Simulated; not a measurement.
All numbers below come from an electronic-structure code, DFT PBE, scalar-relativistic, plane waves, PAW. Cutoff 420 eV, Γ-centred meshes of about 0.25 Å⁻¹ or finer for metals and 0.3 Å⁻¹ for insulators (2π included), Gaussian smearing. No spin polarisation.

Relaxed structures of InGaPdSe2, with energies over the first row. Coordination counts Se atoms around Ga, In and Pd (those within 1.25 times the shortest such distance or 1.15 times the sum of covalent radii; a plus sign parts nearer from farther groups; the shortest distance is added where it is long for a bond).

```tsv
#	form	sites	V (Å³/atom)	coordination	ΔE (meV/atom)
1	I-4m2	In 2a; Ga 2c; Pd 2d; Se 4e	22.0	In 8 from 3.3 Å, Ga 4, Pd 4	0
2	P3m1	In 1b; Ga 1a; Pd 1c; Se 1c, 1a	22.7	In 6, Ga 4, Pd 1+3	0
3	Immm	In 2a; Ga 2c; Pd 2d; Se 4j	22.7	In 4, Ga 8 from 3.2 Å, Pd 2	2
4	P3m1	In 1a; Ga 1c; Pd 1b; Se 1a, 1b	23.8	In 4, Ga 3+3, Pd 4	40
5	P4/mmm	In 1a; Ga 1d; Pd 1c; Se 2f	29.1	In 4, Ga 8 from 3.7 Å, Pd 4	98
```

A further structure, relaxed alike:

```cif
data_structure
_symmetry_space_group_name_H-M 'I-4m2'
_symmetry_Int_Tables_number 119
_cell_length_a 3.9889
_cell_length_b 3.9889
_cell_length_c 14.3976
_cell_angle_alpha 90.000
_cell_angle_beta 90.000
_cell_angle_gamma 90.000
_cell_volume 229.09
loop_
_atom_site_label
_atom_site_type_symbol
_atom_site_symmetry_multiplicity
_atom_site_Wyckoff_symbol
_atom_site_fract_x
_atom_site_fract_y
_atom_site_fract_z
_atom_site_occupancy
In1 In 2 d 0.50000 0.00000 0.25000 1
Ga1 Ga 2 a 0.00000 0.00000 0.00000 1
Pd1 Pd 2 c 0.00000 0.50000 0.25000 1
Se1 Se 4 e 0.50000 0.50000 0.11479 1
```

Problem. Place it among the others.

Solution. It falls between rows 4 and 5, 58 meV/atom above row 1, with space group I-4m2 (No. 119) and 22.9 Å³/atom. Counting Se atoms around Ga, In and Pd, this cell has In 4, Ga 8 from 3.3 Å, Pd 4 and row 1 has In 8 from 3.3 Å, Ga 4, Pd 4. In is surrounded by 4 Se at 2.79 Å and 4 Pd at 2.82 Å; around Ga lie 8 Se at 3.27 Å; Pd is surrounded by 4 Se at 2.79 Å and 4 In at 2.82 Å; Se is surrounded by 2 In at 2.79 Å, 2 Pd at 2.79 Å, 4 Ga at 3.27 Å and 1 Se at 3.31 Å.

For metals, differences of a few meV/atom aren't resolved. Trial moments fell under 0.15 μB along the way in I-4m2, P3m1, Immm and P4/mmm; another start might hold them. Row 1 has imaginary phonons (to 76i cm⁻¹ on its k mesh, which matters in a metal), so it may be a saddle point. Other cells relaxed within their symmetry can be saddle points.

Wall-clock times, where recorded: PBE single point (10 runs, 5 atoms), 24 to 62 s each on one thread; PBE cell relaxation (6 runs, 5 atoms), 75 s to 8.7 min each on one thread; PBE phonon run, 19 min on 3 threads. They ran on Intel Xeon at 2.7 GHz. Launch command of the longest: `dft run input.yaml --threads 3 --pin off --max-ram 7680MiB --backend cpu --events-out ev --progress --plain --runs-dir out`. The times give a sense of scale, and aren't a controlled comparison. The hosts were shared with other jobs. The program was a development build.
